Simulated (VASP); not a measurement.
Input of a VASP 6.6.1 run:

The input INCAR:

```
ALGO = Normal
EDIFF = 1E-7
ENCUT = 520
GGA = CA
ISIF = 2
ISMEAR = -1
LASPH = True
LCHARG = False
LREAL = False
LWAVE = False
NBANDS = 22
NELM = 100
PREC = Accurate
SIGMA = 0.1
```

KPOINTS

```
k-points
0
Gamma
  8 8 8
```

File POSCAR:

```
Mg2H6Ru
1.0
    0.0000000000      3.2581400986      3.2581400986
    3.2581400986      0.0000000000      3.2581400986
    3.2581400986      3.2581400986      0.0000000000
H Ru Mg
6 1 2
Direct
    0.7440785503      0.2559214497      0.2559214497
    0.2559214497      0.7440785503      0.2559214497
    0.2559214497      0.7440785503      0.7440785503
    0.7440785503      0.2559214497      0.7440785503
    0.2559214497      0.2559214497      0.7440785503
    0.7440785503      0.7440785503      0.2559214497
    0.0000000000      0.0000000000      0.0000000000
    0.2500000000      0.2500000000      0.2500000000
    0.7500000000      0.7500000000      0.7500000000
```

Potentials or basis: VASP PAW LDA potentials, release 64 (H, Ru_pv, Mg).

Launch:

```sh
$ cat potpaw_LDA.64/H/POTCAR potpaw_LDA.64/Ru_pv/POTCAR potpaw_LDA.64/Mg/POTCAR > POTCAR
$ mpirun -np 1 vasp_std > vasp.out
```

Q: Predict the band gap on the k mesh.

A: 2.99 eV, direct.

Q: Predict the largest force.

A: 0.028 eV/Å.

Q: Predict the pressure.

A: -0.5 GPa.

Forces in eV/Å, atoms in the order of the input:
```
H    0.028  0.000  0.000
H    0.000  0.028  0.000
H   -0.028  0.000  0.000
H    0.000 -0.028  0.000
H    0.000  0.000  0.028
H    0.000  0.000 -0.028
Ru   0.000  0.000  0.000
Mg   0.000  0.000  0.000
Mg   0.000  0.000  0.000
```

A k mesh can miss the band edges. LDA gaps usually lie below the measured ones, often by a third to a half.

Timing: the LDA single point behind this (9 atoms in its input) needed 46 s of wall time on one MPI rank of Intel Xeon Platinum 8259CL (Skylake/Cascade Lake). The host was shared, so the time is rough.
